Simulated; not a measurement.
# Al2BN, before and after

Recipe of this trial structure of Al2BN: random cell by space group and Wyckoff sites (P6/mmm, No. 191). Its size is a rough estimate.

start.cif

```cif
data_structure
_symmetry_space_group_name_H-M 'P6/mmm'
_symmetry_Int_Tables_number 191
_cell_length_a 3.8754
_cell_length_b 3.8754
_cell_length_c 4.6404
_cell_angle_alpha 90.000
_cell_angle_beta 90.000
_cell_angle_gamma 120.000
_cell_volume 60.36
loop_
_atom_site_label
_atom_site_type_symbol
_atom_site_symmetry_multiplicity
_atom_site_Wyckoff_symbol
_atom_site_fract_x
_atom_site_fract_y
_atom_site_fract_z
_atom_site_occupancy
Al1 Al 2 c 0.33333 0.66667 0.00000 1
B1 B 1 b 0.00000 0.00000 0.50000 1
N1 N 1 a 0.00000 0.00000 0.00000 1
```

These are results of DFT PBE, scalar-relativistic, plane waves, PAW, not measurements. Cutoff 420 eV, Gaussian smearing, Γ-centred meshes. Cell and atoms relax first on a coarse mesh and then on a finer one. In between, the cell is made exact in the group found at 0.06 Å. In metals the finer mesh still leaves noise of several meV/atom or more. The steps can't lower the symmetry of their start. No spin polarisation in the relaxation; trial moments died out in a coarse test.

end.cif

```cif
data_structure
_symmetry_space_group_name_H-M 'P6/mmm'
_symmetry_Int_Tables_number 191
_cell_length_a 5.2296
_cell_length_b 5.2296
_cell_length_c 2.6575
_cell_angle_alpha 90.000
_cell_angle_beta 90.000
_cell_angle_gamma 120.000
_cell_volume 62.94
loop_
_atom_site_label
_atom_site_type_symbol
_atom_site_symmetry_multiplicity
_atom_site_Wyckoff_symbol
_atom_site_fract_x
_atom_site_fract_y
_atom_site_fract_z
_atom_site_occupancy
Al1 Al 2 c 0.33333 0.66667 0.00000 1
B1 B 1 b 0.00000 0.00000 0.50000 1
N1 N 1 a 0.00000 0.00000 0.00000 1
```

The symmetry stays P6/mmm (No. 191). The volume per atom grows by 4.3 %, from 15.1 to 15.7 Å³. The shortest distance goes from 2.24 Å (Al–N and Al–Al) to 1.33 Å (B–N). The ratio c/a of the conventional cell changes by a factor of 0.42. The energy falls by about 1.9 eV/atom (the start's value is from the coarse mesh).

```json
{"Volume per atom": "15.74 Å³", "Density": "2.08 g/cm³", "Energy over the elements": "+0.28 eV/atom", "Gap on the 12×12×18 mesh of the 4-atom cell": "0 eV (a metal)"}
```

Formation energies are uncorrected and refer to the elements' standard structures at the same level (N₂ as a molecule). It can't be a ground state, since the elements alone are lower.

The last run used Gaussian smearing of 0.10 eV. A structure relaxed within its symmetry needn't be a true minimum. In all, the 4 runs took 97 s on 1 thread of Arm Neoverse V1 (shared host). Another cell of Al2BN relaxed alike, in P4/mmm, lies 283 meV/atom lower, so this cell isn't the stable form at this level.
